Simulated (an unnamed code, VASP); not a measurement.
One calculation of Sb, two programs

```xyz
3
Lattice="5.7210 0.0000 0.0000 0.0000 5.7210 0.0000 0.0000 0.0000 2.6726" Properties=species:S:1:pos:R:3 pbc="T T T"
Sb    0.0000    0.0000    0.0000
Sb    0.0000    2.8605    0.0000
Sb    2.8605    0.0000    0.0000
```

Alike in both runs: task relaxation of cell and atoms; functional PBE; k mesh 4 × 4 × 6; occupations gaussian, width 0.1 eV; no spin polarisation.

```csv
,VASP,unnamed code
version,VASP 6.6.1,unnamed code
potentials or method,"VASP PAW PBE potentials, release 64 (Sb)","scalar-relativistic, plane waves, PAW"
plane-wave cutoff (eV),600,420
valence electrons in the cell,15,45
```

VASP gave:

* gap on the k mesh at the Fermi level, each at its own relaxed structure (eV): none
* relaxed volume (Å³/atom): 37.61
* relaxed cell length with the largest relative difference (Å): 6.172
* energy change over the relaxation (meV/atom): -408

Q: Which values does the unnamed code return?

A: gap on the k mesh at the Fermi level, each at its own relaxed structure (eV): none; relaxed volume (Å³/atom): 37.58; relaxed cell length with the largest relative difference (Å): 6.169; energy change over the relaxation (meV/atom): -403.

A gap of «none» marks a metal or a gap that the smearing closes. The two sets of potentials don't hold the same shells in valence.

Caveats: the k mesh is coarse (spacing up to 0.39 Å⁻¹), so the values aren't converged; the volume moved by over 15 %. Spin-orbit coupling is left out, which matters for the levels of Sb.

Cost of the runs:

|  | VASP | unnamed code |
| --- | --- | --- |
| wall time | not given | 15 s |
| run on | 1 core | 1 thread |
| processor | AMD EPYC 9R45 (Zen 5) | Arm Neoverse V2 |
| launch command | `mpirun -np 1 vasp_std > vasp.out` | `dft run input.yaml --threads 1 --pin off --max-ram 2048MiB --backend cpu --events-out ev --progress --plain --runs-dir out` |

Each run was timed once on a shared host, so it is rough. The unnamed code's time covers its whole relaxation, of 5 steps. The unnamed code was a development build. These times show the scale of the cost.
